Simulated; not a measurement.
# Be$_{3}$ZnSe$_{4}$: computed properties

These are results of DFT PBE, scalar-relativistic, plane waves, PAW, not measurements.

Cutoff 420 eV; k points 6×6×2 on the computed 8-atom cell (Γ-centred); Gaussian smearing, width 0.02 eV; no spin polarisation.

The structure is relaxed at this level of theory with its symmetry kept, and needn't be the ground state of this composition.

Space group P-4m2 (No. 115), tetragonal, a = 3.746 Å, c = 10.720 Å. Be on a site of symmetry 2mm is surrounded by 4 Se at 2.25–2.27 Å; Be on a site of symmetry -4m2 is surrounded by 4 Se at 2.26 Å; Zn has 4 Se at 2.44 Å; Se on its first site has 4 Be at 2.26–2.27 Å; around Se on its second site lie 2 Be at 2.25 Å and 2 Zn at 2.44 Å.

| Item | Value |
| --- | --- |
| Volume per atom | 18.80 Å³ |
| Formation energy from the elements' standard states (uncorrected) | -0.752 eV/atom |
| Kohn–Sham band gap | 2.60 eV |
| Orbital (Löwdin) character of the top 1 eV of the valence band | Se 4p 91 %, unprojected 5 % |
| Bader charge by site (e) | Be (2 in the cell) 1.57, Be (1 in the cell) 1.57, Zn (1 in the cell) 0.74, Se (2 in the cell) -1.57, Se (2 in the cell) -1.16 |

The cell was found from a structure generator's guess, not taken from experiment. Kohn–Sham gaps at this level usually fall short of measured ones.

Wall times with 8 atoms in the input, where recorded: PBE cell relaxation, 69 s; PBE single point, 3.6 min. They ran on one thread of Arm Neoverse V1. Launch command: `dft run input.yaml --threads 1 --pin off --max-ram 2560MiB --backend cpu --events-out ev --progress --plain --runs-dir out`. The times give a sense of scale, and aren't a controlled comparison. The hosts were shared, and the program was a development build.
